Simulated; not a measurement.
## All-electron DFT: Zr

Cell: elemental Zr in the diamond structure, strained and with atoms displaced.

PBE, all-electron LAPW, scalar-relativistic, point nuclei. k-points 2×2×2 (shift 0.5, 0.5, 0.5 mesh steps), Fermi–Dirac smearing of 0.15 eV. The mesh is coarse, so the numbers hold for this sampling and aren't converged over the zone. For a metal, stress, forces and moments on so few k-points can be far from the converged ones. On this fcc-type cell the shift lowers the mesh's symmetry. Spin-restricted. Labels count atoms in the order given.

```
Zr
1.0
    -3.11410    0.03386    3.05657
    -0.00620    3.16266    3.08423
    -3.08418    3.10507    0.06379
Zr
2
Direct
  0.56834 0.93549 0.27280
  0.82929 0.19041 0.50334
```

Forces (eV/Å): Zr1 (-0.759, 0.560, 0.480); Zr2 (0.759, -0.560, -0.480).

Stress tensor (GPa, compression positive):
```
 4.20  3.10  1.21
 3.10  5.61 -1.71
 1.21 -1.71  1.50
```

```yaml
All-electron_E_−_TS_for_this_scheme: -195851.938 eV
Pressure: 3.77 GPa
Largest_force: 1.058 eV/Å
```

Q: Repeat with r2SCAN by all-electron PAW datasets generated for the cell without frozen cores, scalar-relativistic, point nucleus.

A: Beside PBE, the pressure falls by 1.52 GPa to 2.25 GPa, and the forces move by 0.105 eV/Å (r.m.s. over the atoms).

```
atom  Fx (eV/Å)  Fy (eV/Å)  Fz (eV/Å)
 Zr1     -0.744      0.625      0.398
 Zr2      0.744     -0.625     -0.398
```

Q: Switch to LDA (PW92) by all-electron full-potential LAPW, scalar-relativistic, point nucleus, all else held.

A: Beside PBE, the pressure decreases by 4.40 GPa to -0.63 GPa, and the forces move by 0.045 eV/Å (r.m.s. over the atoms).

Forces in eV/Å:
```
Zr1  -0.721  0.541  0.496
Zr2   0.721 -0.541 -0.496
```
